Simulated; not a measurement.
# Energy ranking of CaPtS₃ structures

Theory: DFT PBE, scalar-relativistic, plane waves, PAW. Settings: cutoff 420 eV, Γ-centred meshes spaced at most about 0.3 Å⁻¹, and about 0.25 Å⁻¹ or finer for metals (2π included), Gaussian smearing. No spin polarisation.

Formation energies are uncorrected and refer to the elements' standard structures at the same level.

Temperature and zero-point effects are left out. The comparison covers the computed candidates alone. Spin–orbit coupling, which can matter for Pt, is left out. The reference form of S is held partly by dispersion forces, which this level lacks.

Invented guesses were relaxed alike, and ends that match in structure were merged. ΔE counts from the first row. Coordination counts S atoms around Ca and Pt (those within 1.25 times the shortest such distance or 1.15 times the sum of covalent radii, 1.27 where that leaves under three; a plus sign parts nearer from farther groups; the shortest distance is added where it exceeds 1.18 times the sum of covalent radii). The ends were matched against large subsets of the Crystallography Open Database and the Materials Project, so a missing match doesn't prove that a structure is unreported.

```
#                                              reached from               type and space group  atoms  Å³/atom            coordination  ΔE (meV/atom)  gap on mesh (eV)  in databases
1                           perovskite family, tilts a-a-a-                     R-3c (No. 167)     10     19.6            Ca 3+6, Pt 6              0              0.00      no match
2  perovskite family, tilts a0a0a0, polar shift along [001]                      P4mm (No. 99)      5     22.6            Ca 4+4, Pt 5            115              0.00      no match
3                           perovskite family, tilts a0a0a0  cubic perovskite, Pm-3m (No. 221)      5     21.7  Ca 12 from 3.4 Å, Pt 6            324              0.00      no match
```

The lowest: Space group R-3c (No. 167), trigonal, a = 7.019 Å, c = 13.754 Å. Ca is surrounded by 3 S at 2.76 Å, 6 S at 3.15 Å and 2 Pt at 3.44 Å; Pt has 6 S at 2.45 Å and 2 Ca at 3.44 Å; S has 2 Pt at 2.45 Å, 1 Ca at 2.76 Å, 4 S at 3.15 Å and 2 Ca at 3.15 Å. Its energy over the elements is −0.78 eV/atom. It lies below the elements, which doesn't yet make it stable against other compounds or structures. An observed structure of this formula, if there is one, may be missing.

```
CELL_PARAMETERS angstrom
3.50935 2.02613 4.58462
-3.50935 2.02613 4.58462
0.00000 -4.05225 4.58462
ATOMIC_POSITIONS crystal
Ca 0.75000 0.75000 0.75000
Ca 0.25000 0.25000 0.25000
Pt 0.50000 0.50000 0.50000
Pt 0.00000 0.00000 0.00000
S 0.85669 0.25000 0.64331
S 0.64331 0.85669 0.25000
S 0.25000 0.64331 0.85669
S 0.14331 0.75000 0.35669
S 0.35669 0.14331 0.75000
S 0.75000 0.35669 0.14331
```

The second: Space group P4mm (No. 99), tetragonal, a = 4.448 Å, c = 5.704 Å. Ca is surrounded by 4 S at 2.89 Å and 4 S at 3.24 Å; Pt is surrounded by 5 S at 2.34–2.35 Å; S on a site of symmetry 2mm has 2 Pt at 2.35 Å and 2 Ca at 2.89 Å; S on a site of symmetry 4mm is surrounded by 1 Pt at 2.34 Å and 4 Ca at 3.24 Å. Counting S atoms around Ca and Pt, the first has Ca 3+6, Pt 6 and the second has Ca 4+4, Pt 5. Cells relaxed within their symmetry can be saddle points.

```
Ca Pt S
1.0
     4.44794    0.00000    0.00000
     0.00000    4.44794    0.00000
     0.00000    0.00000    5.70373
Ca Pt S
1 1 3
Direct
  0.50000 0.50000 0.38727
  0.00000 0.00000 0.93246
  0.00000 0.50000 0.06373
  0.50000 0.00000 0.06373
  0.00000 0.00000 0.52177
```

Some types were kept out of the candidates beforehand, so the set may lack a known form.
